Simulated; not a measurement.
Method: DFT PBE, scalar-relativistic, plane waves, PAW. Cutoff 420 eV, Γ-centred meshes of about 0.25 Å⁻¹ or finer for metals and 0.3 Å⁻¹ for insulators (2π included), Gaussian smearing. No spin polarisation.

These are static total energies at zero pressure.

Two forms of Na₂Hf₂Cd were relaxed alike.

A.

```
CELL_PARAMETERS angstrom
3.21924 0.00000 0.00000
-1.60962 2.78794 0.00000
0.00000 0.00000 28.21494
ATOMIC_POSITIONS crystal
Na 0.00000 0.00000 0.64913
Na 0.00000 0.00000 0.35087
Na 0.00000 0.00000 0.14913
Na 0.00000 0.00000 0.85087
Hf 0.66667 0.33333 0.95805
Hf 0.33333 0.66667 0.04195
Hf 0.33333 0.66667 0.45805
Hf 0.66667 0.33333 0.54195
Cd 0.66667 0.33333 0.75000
Cd 0.33333 0.66667 0.25000
```

B.

```
CELL_PARAMETERS angstrom
2.33553 -8.92888 0.00000
2.33553 8.92888 0.00000
0.00000 0.00000 3.02371
ATOMIC_POSITIONS crystal
Na 0.19606 0.80394 0.00000
Na 0.80394 0.19606 0.00000
Hf 0.41994 0.58006 0.50000
Hf 0.58006 0.41994 0.50000
Cd 0.00000 0.00000 0.00000
```

Question: Which form is favoured at zero pressure, and by what margin per atom?

Answer: A is lower, by 294 meV/atom. A has space group P6_3/mmc (No. 194), 25.3 Å³/atom and no gap on its mesh; B has space group Cmmm (No. 65), 25.2 Å³/atom and no gap. Counting all near atoms (those within 1.25 times the shortest distance at each site; a plus sign parts nearer from farther groups), A has Na 12, Hf 9+3, Cd 12 and B has Na 4+5, Hf 7+4, Cd 10+2. Even the lower one lies +0.16 eV/atom against the reference forms of the elements (uncorrected), so neither is stable at this level. In A, Na has 6 Na at 3.22 Å, 3 Cd at 3.40 Å and 3 Hf at 3.55 Å; around Hf lie 3 Hf at 3.01 Å, 6 Hf at 3.22 Å and 3 Na at 3.55 Å; around Cd lie 6 Cd at 3.22 Å and 6 Na at 3.40 Å. In B, Na is surrounded by 4 Na at 3.02–3.03 Å, 4 Hf at 3.47 Å and 1 Cd at 3.50 Å; Hf is surrounded by 3 Hf at 2.86–3.02 Å, 4 Cd at 3.13 Å and 4 Na at 3.47 Å; around Cd lie 2 Cd at 3.02 Å, 8 Hf at 3.13 Å and 2 Na at 3.50 Å. Both come from trial cells of a structure search, whose lowest cell (I4/mmm, 25.8 Å³/atom) lies 44 meV/atom below the lower of the two.

These runs have no spin–orbit coupling, which can matter for Hf. Cells relaxed within their symmetry can be saddle points. Some candidate types were left out of the draw beforehand, so a known form may be missing.

Timing: 3 of the runs behind this (PBE cell relaxation; inputs of 5 to 10 atoms) took 4.4 to 7.7 min of wall time each, on one thread of Arm Neoverse V2. Launch command: `dft run input.yaml --threads 1 --pin off --max-ram 2560MiB --backend cpu --events-out ev --progress --plain --runs-dir out`. The hosts were shared with other jobs. The program was a development build.
